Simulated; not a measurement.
CaTiO3, cubic perovskite, relaxed with r2SCAN. The symmetry is Pm-3m (No. 221, cubic); conventional cell a = 3.852 Å, 11.43 Å³ an atom. Ca has 12 O at 2.72 Å; Ti has 6 O at 1.93 Å; O has 2 Ti at 1.93 Å and 4 Ca at 2.72 Å.

The axes x, y and z are those of this cell:
```yaml
crystal:
  lattice:
    - [3.85202, 0.00000, 0.00000]
    - [0.00000, 3.85202, 0.00000]
    - [0.00000, 0.00000, 3.85202]
  atoms:
    - { symbol: Ca, position: [0.00000, 0.00000, 0.00000] }
    - { symbol: Ti, position: [0.50000, 0.50000, 0.50000] }
    - { symbol: O, position: [0.50000, 0.50000, 0.00000] }
    - { symbol: O, position: [0.50000, 0.00000, 0.50000] }
    - { symbol: O, position: [0.00000, 0.50000, 0.50000] }
```

Unstrained: The PBE gap is indirect, 1.933 eV (R to Γ), below the direct gap of 2.376 eV at Γ. r2SCAN gives an indirect gap of 2.324 eV, from R to Γ; the least direct gap is 2.795 eV at Γ. With HSE06 the valence top lies at R and the conduction bottom at Γ, 3.395 eV higher; the smallest vertical gap, at Γ, is 3.904 eV. Meshes: PBE 6×6×6, r2SCAN 6×6×6, HSE06 4×4×4. Strains are changes of length per length. After each strain the atoms were relaxed again with r2SCAN in this cell and within any symmetry left, so distortions that break it or need a larger cell weren't tested; points keep the names that they have in the unstrained zone. (Calculated; spin-unpolarised; the phase may be known or hypothetical.)

(1) Apply epitaxial +1.0 % in the xy plane, free normal strain -0.54 %. How far does the gap move, against the unstrained cell?

(2) For epitaxial -4.0 % in the xy plane, how far does the free direction move, and what happens to the gap?

(3) For epitaxial +3.0 % in the xy plane, how far does the free direction move, and what happens to the gap?

(4) Apply epitaxial -3.0 % in the xy plane, free normal strain +1.89 %. How far does the gap move, against the unstrained cell?

(5) Estimate what epitaxial -1.0 % in the xy plane, free normal strain +0.60 % does to the gap.

(6) For epitaxial -2.0 % in the xy plane, how far does the free direction move, and what happens to the gap?

(7) For epitaxial +4.0 % in the xy plane, how far does the free direction move, and what happens to the gap?

(8) Estimate what epitaxial +2.0 % in the xy plane, free normal strain -1.05 % does to the gap.

## Answers

(1) PBE: the gap goes from 1.933 to 1.880 eV (-0.053 eV). r2SCAN: the gap goes from 2.324 to 2.267 eV (-0.057 eV). HSE06: the gap goes from 3.395 to 3.340 eV (-0.054 eV). The r2SCAN energy rises by 2.9 meV an atom.

(2) The normal strain at zero normal stress is +2.59 %, 0.65 of the in-plane strain with the sign turned. PBE: the gap goes from 1.933 to 1.872 eV (-0.061 eV). r2SCAN: the gap goes from 2.324 to 2.284 eV (-0.041 eV). HSE06: the gap goes from 3.395 to 3.388 eV (-0.007 eV).

(3) The normal strain at zero normal stress is -1.53 %, 0.51 of the in-plane strain with the sign turned. PBE: the gap goes from 1.933 to 1.800 eV (-0.133 eV). r2SCAN: the gap goes from 2.324 to 2.177 eV (-0.147 eV). HSE06: the gap goes from 3.395 to 3.258 eV (-0.137 eV).

(4) PBE: the gap goes from 1.933 to 1.891 eV (-0.042 eV). r2SCAN: the gap goes from 2.324 to 2.297 eV (-0.027 eV). HSE06: the gap goes from 3.395 to 3.394 eV (-0.001 eV). The r2SCAN energy rises by 29.8 meV an atom.

(5) PBE: the gap goes from 1.933 to 1.921 eV (-0.012 eV). r2SCAN: the gap goes from 2.324 to 2.318 eV (-0.007 eV). HSE06: the gap goes from 3.395 to 3.397 eV (+0.002 eV). The r2SCAN energy rises by 3.1 meV an atom.

(6) The normal strain at zero normal stress is +1.22 %, 0.61 of the in-plane strain with the sign turned. PBE: the gap goes from 1.933 to 1.907 eV (-0.026 eV). r2SCAN: the gap goes from 2.324 to 2.309 eV (-0.015 eV). HSE06: the gap goes from 3.395 to 3.397 eV (+0.002 eV).

(7) The normal strain at zero normal stress is -1.96 %, 0.49 of the in-plane strain with the sign turned. PBE: the gap goes from 1.933 to 1.769 eV (-0.164 eV). r2SCAN: the gap goes from 2.324 to 2.142 eV (-0.182 eV). HSE06: the gap goes from 3.395 to 3.227 eV (-0.168 eV).

(8) PBE: the gap goes from 1.933 to 1.836 eV (-0.097 eV). r2SCAN: the gap goes from 2.324 to 2.218 eV (-0.106 eV). HSE06: the gap goes from 3.395 to 3.295 eV (-0.099 eV). The r2SCAN energy rises by 11.1 meV an atom.

The meshes of the hybrids are coarse, so their gaps aren't converged to the digits shown.

Wall times with 5 atoms in the input: PBE single point (9 runs), 1.1 to 1.8 s each on 2 threads; r2SCAN single point (9 runs), 2.3 to 4.3 s each on 2 threads; HSE06 single point (9 runs), 16 to 30 s each on one NVIDIA H100 GPU, with 2 threads. They ran on 2 threads of AMD EPYC 7R13 (Zen 3), plus one NVIDIA H100 GPU for 9 of the runs. Each time covers all that its run computed. The hosts were shared, and the program was a development build.
